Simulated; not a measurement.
A series in volume per atom on YAs

All results are calculated. Plane-wave density functional theory, PAW datasets, Gaussian smearing 0.05 eV: one cell in which all forces lie under 0.002 eV/angstrom; stress (xx yy zz yz xz xy) and pressure positive in compression; site moments are of spin alone; formation energy from the elements run alike, uncorrected.

Cell of the first row (space group Fm-3m, No. 225):
```
CELL_PARAMETERS angstrom
0.00000 2.83540 2.83540
2.83540 0.00000 2.83540
2.83540 2.83540 0.00000
ATOMIC_POSITIONS crystal
Y 0.50000 0.50000 0.50000
As 0.00000 0.00000 0.00000
```

Settings of every row: paw set soft_2; functional PBEsol; spin treatment none; moment partition spheres; spin axis none; wave cutoff 420 eV; k mesh 10x10x10; SCF start atoms; lower state search light; symmetry use detected.

Atom first moment, atom hubbard u: 0 on all atoms.

| row | volume per atom (Å³) | energy above relaxed cell (meV per atom) | pressure (GPa) | formation energy (eV per atom) |
| --- | --- | --- | --- | --- |
| 1 | 22.795 | 10.35 | 3.643 | -1.5819 |
| 2 | 23.27 | ? | ? | ? |
| 3 | 23.745 | 0 | -0.007 | -1.5922 |
| 4 | 24.084 | 1.24 | -1.132 | -1.591 |
| 5 | 24.22 | 2.38 | -1.560 | -1.5899 |
| 6 | 24.455 | 5.2 | -2.273 | -1.587 |
| 7 | 24.695 | 9.12 | -2.968 | -1.5831 |

Question: what energy above relaxed cell and pressure should row 2 give?

Worked fit of energy above relaxed cell. Take u = (V_r/V)^(2/3) − 1 with V_r = 24.152 Å³ an atom, which is twice the finite (Eulerian) strain; such expansions in the strain, on which the Birch-Murnaghan equation of state is built, carry the rest volume and the bulk modulus. The shown rows have u = 0.0393, 0.01139, 0.00188, -0.00187, -0.00828, -0.01471. Least squares give energy above relaxed cell = 1.758 − 304.97 × u + 13322 × u² meV per atom; a straight line predicts inner rows, each left out in turn, worse (root mean square 4 against 0.014 meV per atom). The rows lie off it by 0.00, -0.01, 0.01, 0.01, 0.00, -0.01. Its lowest point lies at u = 0.0114, or V = 23.74 Å³ an atom, and the curvature there gives the bulk modulus at fixed shape and fractions, B = (4/9)(1 + u)² E″(u)/V = 81.7 GPa. The withheld row has u = 0.02511, so the fit gives 1.758 − 304.97 × (0.02511) + 13322 × (0.02511)² = 2.50 meV per atom.

The calculation gave 2.46 meV per atom. The fit lies 0.04 meV per atom (1.6 % of the value, 0.39 % of the column's range) above it; its largest miss of a shown row is 0.01 meV per atom.

Worked fit of pressure. Take u = (V_r/V)^(2/3) − 1 with V_r = 24.152 Å³ an atom, which is twice the finite (Eulerian) strain; such expansions in the strain, on which the Birch-Murnaghan equation of state is built, carry the rest volume and the bulk modulus. The shown rows have u = 0.0393, 0.01139, 0.00188, -0.00187, -0.00828, -0.01471. Least squares give pressure = −1.3472 + 114.23 × u + 289.6 × u² + 885 × u³ GPa; a parabola predicts inner rows, each left out in turn, worse (root mean square 0.0042 against 0.0018 GPa). The rows lie off it by 0.000, 0.000, -0.001, 0.000, 0.001, 0.000. The pressure vanishes at u = 0.0114, or V = 23.74 Å³ an atom, and there the bulk modulus at fixed shape and fractions is B = −V dP/dV = (2/3)(1 + u) dP/du = 81.7 GPa. The withheld row has u = 0.02511, so the fit gives −1.3472 + 114.23 × (0.02511) + 289.6 × (0.02511)² + 885 × (0.02511)³ = 1.718 GPa.

The calculation gave 1.720 GPa. The fit lies 0.002 GPa (0.03 % of the column's range) below it; its largest miss of a shown row is 0.001 GPa.

The other values of row 2: formation energy -1.5898 eV per atom.

Cost: 7 timed runs behind this (PBEsol single point; inputs of 2 atoms) took 1.1 to 1.6 s of wall time each (median 1.1 s), on 4 threads (processor not recorded). The program was a development build.
